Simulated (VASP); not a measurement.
GaF, 2 atoms in the cell. It takes space group F-43m (No. 216, cubic). The conventional cell has a = 5.154 Å, b = 5.154 Å, c = 5.154 Å, α = 90.00°, β = 90.00°, γ = 90.00°. Ga (site symmetry -43m) is surrounded by 4 F at 2.23 Å. Around F (site symmetry -43m) lie 4 Ga at 2.23 Å. The cell was built by a generator and needn't be a form met in nature.

| Item | Value |
| --- | --- |
| Program | VASP 6.6.1 |
| Task | band structure |
| Functional | PBEsol |
| Potentials or basis | VASP PAW PBE potentials, release 64 (Ga_d, F) |
| Cutoff | 520 eV |
| k mesh | 7 × 7 × 7 |
| Occupations | fermi-dirac, width 0.05 eV |
| Spin | spin-orbit coupling, no magnetisation |
| Further INCAR settings | ALGO = Normal; EDIFF = 1e-06; NBANDS = 32 |

Potentials or basis: VASP PAW PBE potentials, release 64 (Ga_d, F).

Launch:

```bash
$ cat potpaw_PBE.64/Ga_d/POTCAR potpaw_PBE.64/F/POTCAR > POTCAR
$ mpirun -np 1 vasp_ncl > vasp.out
```

Hardware: 1 thread of Intel(R) Xeon(R) Platinum 8488C (Sapphire Rapids), with other jobs on the host.

Estimate the wall time of this run.

Run time: 3.5 min on 1 thread of Intel(R) Xeon(R) Platinum 8488C (Sapphire Rapids) (shared host), peak memory 0.28 GiB. Counts: scf iterations 48, k points 30.
